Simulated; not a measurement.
Input

```yaml
crystal:
  lattice:
    - [0.0, 3.1439309353, 3.1439309353]
    - [3.1439309353, 0.0, 3.1439309353]
    - [3.1439309353, 3.1439309353, 0.0]
  atoms:
    - { symbol: Hf, position: [0.125, 0.125, 0.125] }
    - { symbol: Hf, position: [0.875, 0.875, 0.875] }
hamiltonian:
  xc: pbesol
  pseudopotentials:
    kind: paw
    paw:
      Hf: "pseudopotentials/Hf.paw"
basis:
  ecutwfc: 420
  fft_grid_basis: typed
kpoints:
  mp_grid: { grid: [10, 10, 10], shift: [0, 0, 0] }
magnetization:
  spin_polarized: false
scf:
  occupations: { method: fermi_dirac, width: 0.1 }
  lower_state_search: "off"
output:
  stress: true
  write_density: true
  write_potential: true
  elf: true
  volumetric_format: npy
```

and its output:

```
Warning: the record states the generating functional pbe (its physics header spells it `PBE`), which answers neither for hamiltonian.xc's functional nor for the pbesol family's — results may be inconsistent (PPs are generated against a specific XC)
Engine: dft, aarch64-unknown-linux-gnu
Pseudopotentials: kind: paw
Pseudopotential: Hf, paw, valence charge 26, recommended cutoff 420 eV (normal) 
Functional definition: PBEsol
  exchange = pbesol_x
  correlation = pbesol_c
Crystal: 2 atoms, lattice volume = 62.151 Å³
Basis set: ecut = 420 eV, 1243 PW (Γ)
Bands: 32, of which v1, the nominal top of the filled ones, is band 26 counted from 1 (25 counted from 0)
Symmetry: 48 space group operations
Space group: Fd-3m (ITA 227), of the structure as read, at distance tolerance 4.0e-5 Å
k-points: 47 of 1000
Non-local potential: Hf, projectors of the file, l = 0: 3, l = 1: 2, l = 2: 2, l = 3: 3
PAW form: soft (Blöchl's): semilocal exchange-correlation on the pseudo side does not see the compensation charge
PAW frozen core: Hf, regenerated for the run's functional, and the local potential with it (the file was generated under x = pbe(κ = 0.804, μ = 0.2195149727645171), c = pbe(β = 0.06672455060314922))
PAW one-centre angular grid: Hf, 590 points (default); XC on 64 Gauss nodes
Initial density: superposition of atomic densities (neutral atoms: chi_scale 0, normalization atom), corrected by the library's trained network
Initial wavefunctions: pseudopotential atomic-orbital guess
Functional: x = pbesol(κ = 0.804, μ = 0.12345679012345678), c = pbesol(β = 0.046)
SCF iter   1: F=—  HF=-31190.544877 eV  |F-HF|=—  |Δ(HF+E_count)|=         —  Δρ=7.11e-3  dr2=3.66e-2  ethr=1.77e-3  ⟨swp⟩=5.0  Hψ=4966  notcnv=0
SCF iter   2: F=—  HF=-31190.536867 eV  |F-HF|=—  |Δ(HF+E_count)|=   8.01e-3  Δρ=1.88e-3  dr2=1.33e-3  ethr=7.03e-5  ⟨swp⟩=3.0  Hψ=3254  notcnv=0
SCF iter   3: F=—  HF=-31190.537988 eV  |F-HF|=—  |Δ(HF+E_count)|=   1.12e-3  Δρ=1.64e-3  dr2=1.56e-3  ethr=2.56e-6  ⟨swp⟩=3.2  Hψ=3318  notcnv=0
SCF iter   4: F=—  HF=-31190.535948 eV  |F-HF|=—  |Δ(HF+E_count)|=   2.04e-3  Δρ=1.37e-4  dr2=2.19e-5  ethr=2.56e-6  ⟨swp⟩=2.1  Hψ=2791  notcnv=0
SCF iter   5: F=—  HF=-31190.535944 eV  |F-HF|=—  |Δ(HF+E_count)|=   4.14e-6  Δρ=2.29e-5  dr2=2.85e-7  ethr=4.22e-8  ⟨swp⟩=2.5  Hψ=2507  notcnv=0
SCF iter   6: F=-31190.535944 eV  HF=-31190.535944 eV  |F-HF|=2.24e-9  |Δ(HF+E_count)|=   6.92e-8  Δρ=2.84e-6  dr2=2.82e-9  ethr=1.92e-10  ⟨swp⟩=10.7  Hψ=12037  notcnv=0
SCF 1 converged in 6 iterations: F = -31190.535944 eV  dr2 = 2.82e-9
SCF converged after 6 iterations
Free energy (F): -31190.535944 eV
Harris-Foulkes:  -31190.535944 eV  (|F-HF|=2.24e-9)
Internal energy: -31190.386540 eV  (E = F + TS)
E sigma→0 (E₀):  -31190.461242 eV
Entropy (-TS):   -0.149404 eV (-74.702 meV/atom)
Fermi energy:    12.780349 eV
--- Per-component energies (eV) ---
  E_band       = -290.278838
  E_kinetic    = 856.890878
  E_local      = -13073.239949  (includes V_loc(G=0)·N_el)
  E_nonlocal   = -2476.335130
  E_hartree    = 6051.215464
  E_xc         = -595.165828
  E_vxc        = -531.305369  (∫ρ·V_xc dr)
  E_paw        = -13617.019455  (= ΣΔE_a)
  E_vpaw       = 2831.283252  (= ΣTr[D̂ρ^β])
  E_aug_tail   = -0.000003  (compensation charges beyond the density's cutoff)
  E_ewald      = -8339.234700
  E_core_change = 2.502183  (= ΣΔE_core)
  E_smearing   = -0.149404  (= −TS)
  E_closure    = -0.000000  (closes the sum)
  Σ components = -31190.535944   (vs F -31190.535944, Δ=0.00e0)
--- Stress (GPa, compression-positive) ---
        1.309592       0.000000       0.000000
        0.000000       1.309592       0.000000
        0.000000       0.000000       1.309592
  P = ⅓ Tr σ = 1.3096 GPa (13.096 kbar)
--- Band table (eV; the first three rows and the last of 47) ---
  k-point 0: bands = ["-49.1558", "-48.8954", "-18.1541", "-18.1541", "-18.1541", "-17.3478", "-17.3478", "-17.3478", "0.8804", "0.9266", "0.9266", "0.9266", "0.9578", "0.9578", "0.9578", "1.0121", "1.0121", "1.0121", "1.0330", "1.0330", "1.0330", "1.0452", "7.4151", "12.2580", "12.2580", "12.9411", "12.9411", "12.9411", "15.0378", "15.0378", "15.0378", "19.0958"]
  k-point 1: bands = ["-49.1511", "-48.9002", "-18.1635", "-18.1635", "-18.1531", "-17.3503", "-17.3377", "-17.3377", "0.8823", "0.9265", "0.9265", "0.9268", "0.9571", "0.9602", "0.9602", "1.0092", "1.0092", "1.0116", "1.0327", "1.0327", "1.0329", "1.0440", "7.5672", "12.1631", "12.1631", "12.9056", "13.1157", "13.1157", "14.7035", "15.0171", "15.0171", "19.0517"]
  k-point 2: bands = ["-49.1379", "-48.9137", "-18.1871", "-18.1871", "-18.1507", "-17.3566", "-17.3125", "-17.3125", "0.8877", "0.9272", "0.9274", "0.9274", "0.9552", "0.9652", "0.9652", "1.0027", "1.0027", "1.0101", "1.0309", "1.0309", "1.0325", "1.0408", "8.0041", "12.0625", "12.0625", "12.8320", "13.3580", "13.3580", "13.9191", "15.0594", "15.0594", "18.9034"]
  k-point 46: bands = ["-49.0264", "-49.0264", "-18.3355", "-18.3355", "-17.7607", "-17.7607", "-17.1574", "-17.1574", "0.9200", "0.9200", "0.9445", "0.9445", "0.9544", "0.9544", "0.9797", "0.9797", "0.9980", "0.9980", "1.0143", "1.0143", "1.0303", "1.0303", "11.1839", "11.1839", "11.7699", "11.7699", "13.5974", "13.5974", "14.2158", "14.2158", "17.2767", "17.2767"]
```

The PBEsol equation of state behind this (2 atoms in its input) took 3.2 s of wall time on 2 threads (processor not recorded). The program was a development build.
